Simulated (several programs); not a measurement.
# SnSe2 (2H monolayer) from semi-empirical methods to plane-wave DFT

SnSe2 (2H monolayer), relaxed with r2SCAN in the unnamed code, was computed with several methods. In-plane lattice: a = 3.760 Å, b = 3.760 Å, γ = 120.0°; thickness between the outer nuclei 3.41 Å. Sn has 6 Se at 2.76 Å; Se has 3 Sn at 2.76 Å. No spin polarisation and no zero-point or thermal motion; the cell was built from a prototype and may be hypothetical.

```
Sn Se
1.0
     3.75991    0.00000    0.00000
    -1.87995    3.25617    0.00000
     0.00000    0.00000   30.53192
Sn Se
1 2
Direct
  0.33333 0.66667 0.29477
  0.66667 0.33333 0.35060
  0.66667 0.33333 0.23895
```
Periodic in the plane only; c spans the vacuum.

Gaps and times are for a single point on this cell. Times are rough, from shared hosts (AMD EPYC 7R13 Processor; Arm Neoverse V2; NVIDIA H100 80GB HBM3). PM6 (MOPAC), PM7 (MOPAC), GFN1-xTB (tblite), GFN2-xTB (tblite) treat a cluster of cells at its zone centre, which samples few k points: where these miss a band edge, the gap comes out too large for that reason alone. Gaps from k meshes are read at a limited set of points (mesh, symmetry points, PBE's band edges), so each method's own least gap may be somewhat smaller. xTB and the PM methods were fitted mostly to molecules, and can miss a solid's gap by electronvolts. Minimal bases can be far off for gaps. Times of the plane-wave ladder aren't listed, since it ran on unlike processors and cards. GLLB-SC's gap includes the derivative discontinuity. d marks a direct gap, i an indirect one (no mark: not told apart), a dash a value that wasn't computed or didn't pass its checks.

| method | kind | gap (eV) | atoms computed | processor time |
| --- | --- | --- | --- | --- |
| PM6 (MOPAC) | semi-empirical | 4.22 | cluster | – |
| PM7 (MOPAC) | semi-empirical | 3.71 | cluster | – |
| GFN1-xTB (tblite) | tight binding | 0.61 | cluster | – |
| GFN2-xTB (tblite) | tight binding | 0.03 | cluster | – |
| PBE/single zeta (GPAW) | small basis | 0.20 i | 3 | – |
| light PBE (260 eV and a coarse mesh) | light plane-wave | 0.05 i | 3 | 4.7 s |
| PBE+SOC | semilocal | overlap 0.07 | 3 | – |
| LDA | semilocal | overlap 0.06 | 3 | – |
| PBE | semilocal | 0.06 i | 3 | – |
| PBE0 | hybrid | 1.30 i | 3 | – |
| HSE06 | hybrid | 0.62 i | 3 | – |
| GLLB-SC (GPAW) | model potential | 0.43 | 3 | – |
| r2SCAN | semilocal | 0.29 i | 3 | – |
| HSE06+SOC | hybrid | 0.47 i | 3 | – |

Against HSE06 (0.62 eV) and with closed or daggered gaps left aside, the nearest gap at the points sampled is that of GFN1-xTB (tblite) (-0.01 eV) and the farthest that of PM6 (MOPAC) (+3.60 eV). HSE06 is only a yardstick of convenience, and nearness to it can be luck.

Only the rows marked +SOC include spin-orbit coupling.
